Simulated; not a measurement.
A relaxed cell of Al₆CoNi₅ is given with its symmetry left out. The cell was found from a structure generator's guess, not taken from experiment.

Computed with an electronic-structure code, DFT PBE, scalar-relativistic, plane waves, PAW. Cutoff 420 eV, Γ-centred mesh, Gaussian smearing, collinear spin.

```yaml
crystal:
  lattice:
    - [2.88498, 0.00000, 0.00000]
    - [0.00000, 2.88498, 0.00000]
    - [0.00000, 0.00000, 17.35305]
  atoms:
    - { symbol: Al, position: [0.00000, 0.00000, 0.58136] }
    - { symbol: Al, position: [0.00000, 0.00000, 0.74918] }
    - { symbol: Al, position: [0.00000, 0.00000, 0.91624] }
    - { symbol: Al, position: [0.00000, 0.00000, 0.08376] }
    - { symbol: Al, position: [0.00000, 0.00000, 0.25082] }
    - { symbol: Al, position: [0.00000, 0.00000, 0.41864] }
    - { symbol: Co, position: [0.50000, 0.50000, 0.50000] }
    - { symbol: Ni, position: [0.50000, 0.50000, 0.66532] }
    - { symbol: Ni, position: [0.50000, 0.50000, 0.83254] }
    - { symbol: Ni, position: [0.50000, 0.50000, 0.00000] }
    - { symbol: Ni, position: [0.50000, 0.50000, 0.16746] }
    - { symbol: Ni, position: [0.50000, 0.50000, 0.33468] }
```

The zero of energy is the elements' standard structures at the same level; no fitted shifts are applied.

Task: Find its symmetry and describe it.

Result: P4/mmm (No. 123). Conventional cell: a = 2.885 Å, c = 17.353 Å. Al on its first site is surrounded by 4 Co at 2.48 Å, 4 Ni at 2.51 Å and 6 Al at 2.82–2.91 Å; Al on its second site has 8 Ni at 2.50–2.51 Å and 6 Al at 2.88–2.91 Å; around Co lie 8 Al at 2.48 Å, 2 Ni at 2.87 Å and 4 Co at 2.88 Å; Ni on a site of symmetry 4mm has 8 Al at 2.51 Å, 1 Co at 2.87 Å and 5 Ni at 2.88–2.90 Å; 3 more sites not described.

Task: How far does it lie from the elements in energy?

Result: −0.64 eV/atom. Whether it is stable depends on the other phases of the system, which aren't compared here.

Task: Is it a metal?

Result: Yes, bands cross the Fermi level on the 14×14×4 mesh.

Task: Which magnetic moments does it keep?

Result: 0.03 μB per atom net, the space between the atoms included; by site: Co -0.3 μB.

The last run used collinear spin, a 14×14×4 mesh (in the run's order of axes) for its 12-atom cell and Gaussian smearing of 0.10 eV. The magnetic state reached may not be the lowest. A structure relaxed within its symmetry needn't be a true minimum.

Wall time of the runs with 12 atoms in the input, where recorded: PBE single point, 24 s; PBE cell relaxation (2 runs), 60 s to 4.4 min each. They ran on 4 threads of Intel Xeon Platinum 8375C (Ice Lake). Launch command: `dft run input.yaml --threads 4 --pin off --max-ram 8192MiB --backend cpu --events-out ev --progress --plain --runs-dir out`. The times give a sense of scale, and aren't a controlled comparison. The hosts were shared, so the times are rough. The program was a development build.
